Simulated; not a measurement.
Single run: CeMgBeAg

Run with:

```bash
dft run input.yaml --threads 1 --pin off --max-ram 2560MiB --backend cpu --events-out ev --progress --plain --runs-dir out
```

The input file (plane waves):

```yaml
crystal:
  lattice:
    - [0.003578, 3.524576, 3.507702]
    - [3.513844, 0.001323, 3.509956]
    - [3.510298, 3.523286, 0.004869]
  atoms:
    - { symbol: Ce, position: [0.470125, 0.518393, 0.48578], spin: 0.8 }
    - { symbol: Ag, position: [0.990289, 0.997936, 0.024344] }
    - { symbol: Mg, position: [0.26211, 0.224737, 0.257276] }
    - { symbol: Be, position: [0.736836, 0.751878, 0.769927] }
kpoints:
  mp_grid: { grid: [5, 5, 5], shift: [0.0, 0.0, 0.5] }
magnetization:
  spin_polarized: true
scf:
  occupations: { method: cold, width: 0.047 }
  max_iter: 1
hamiltonian:
  pseudopotentials: { kind: paw }
  xc: pbe
basis:
  ecutwfc: 420
output:
  forces: true
  stress: true
  eigenvalues: true
```

Origin of the cell: a cell with a point defect, so it need not be a known compound.

Output (shortened):

```
band count auto-derived: 32, from the close of a first SCF at 27 (N_el = 43.0; filled up to band 22; 27 by the electrons, moments and atoms)
Pseudopotentials: kind: paw
Pseudopotential: Ce, paw, valence charge 12, recommended cutoff 420 eV (normal), Ce.paw
Pseudopotential: Ag, paw, valence charge 19, recommended cutoff 420 eV (normal), Ag.paw
Pseudopotential: Mg, paw, valence charge 10, recommended cutoff 420 eV (normal), Mg.paw
Pseudopotential: Be, paw, valence charge 2, recommended cutoff 420 eV (normal), Be.paw
Functional definition: PBE
  exchange = pbe_x(kappa = kappa, mu = beta*pi^2/3)
  correlation = pbe_c(beta = beta)
Crystal: 4 atoms, lattice volume = 86.732 Å³
Basis set: ecut = 420 eV, 1687 PW (Γ), exchange–correlation on 72×72×72 points (8 copies of the dense FFT grid, shifted against one another)
Bands: 27, of which v1, the nominal top of the filled ones, is band 22 counted from 1 (21 counted from 0)
[… 13 lines left out …]
Initial density: superposition of atomic densities (chi_scale 0.1, normalization cell, long waves kept (reshape's long-wave potential 0.00 eV rms))
Starting moments: Σ|m| = 0.8 μB on 1 of 4 sites
Functional: x = pbe(κ = 0.804, μ = 0.219515), c = pbe(β = 0.066725)
SCF iter   1: F=—  HF=-16186.846940 eV  Δρ=8.39e-2  dr2=1.91e1  dr2_m=1.16e-1  M=0.134 μB ∫|m|=0.157 μB
Error: did not converge after 1 iterations: dr2 = 1.91e1 (threshold 1.00e-7), under the density mixer `msr1`, which `scf.mixing.algorithm: auto` chose by the deck's other keys (type `scf.mixing.algorithm: msr1` to keep it); […]
```

Q: Why did it fail?

A: It holds too few SCF iterations: `scf.max_iter` typed as 1. No converged result was reached.

It ran for 16 s on 1 thread of Intel(R) Xeon(R) Platinum 8259CL CPU @ 2.50GHz (Skylake/Cascade Lake) (shared host), peak memory 0.52 GiB, from the program's own first density.
